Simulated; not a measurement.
Computed with DFT PBE, scalar-relativistic, plane waves, PAW. Settings: cutoff 420 eV, Γ-centred meshes spaced at most about 0.3 Å⁻¹ (2π included), Gaussian smearing. No spin polarisation.

These are static total energies at zero pressure.

Problem. Order these relaxed structures of Sn3PbS4 by energy, lowest first, with the energy over the lowest of them.
A.

```xyz
8
Lattice="4.1669 0.0000 0.0000 0.0000 4.1669 0.0000 0.0000 0.0000 11.7845" Properties=species:S:1:pos:R:3 pbc="T T T"
Sn    0.0000    0.0000    8.8620
Sn    2.0835    2.0835    0.0000
Sn    0.0000    0.0000    2.9224
Pb    2.0835    2.0835    5.8922
S     0.0000    0.0000    0.0000
S     2.0835    2.0835    2.8949
S     0.0000    0.0000    5.8922
S     2.0835    2.0835    8.8896
```

B.

```xyz
8
Lattice="6.2253 -4.1416 0.0000 6.2253 4.1416 0.0000 -1.2321 0.0000 4.0163" Properties=species:S:1:pos:R:3 pbc="T T T"
Sn    9.1793   -2.0412    0.2446
Sn   -0.4305    0.0000    1.5698
Sn    9.1793    2.0412    0.2446
Pb    5.6840    0.0000    1.5793
S     5.4093    2.1121    3.7407
S     2.0341    0.0000    2.4665
S     8.2739    0.0000    2.4693
S     5.4093   -2.1121    3.7407
```

Solution. B (0 meV/atom), A (18 meV/atom). Forms: B Cm; A P4/mmm. Counting S atoms around Pb and Sn (those within 1.25 times the shortest such distance or 1.15 times the sum of covalent radii; a plus sign parts nearer from farther groups; the shortest distance is added where it is long for a bond; a slash parts the counts of unlike sites): B has Sn 1+4/3+2, Pb 5; A has Sn 6 from 2.9 Å, Pb 6. Origin: A, invented; B, invented, then shaken at random and relaxed again.

Weakly bound directions are ill-defined at this level, which has no dispersion term (Cm), and this can change margins and order among such cells. These runs have no spin–orbit coupling, which can matter for Pb. Cells relaxed within their symmetry can be saddle points. Some types were kept out of the candidates beforehand, so the set may lack a known form.
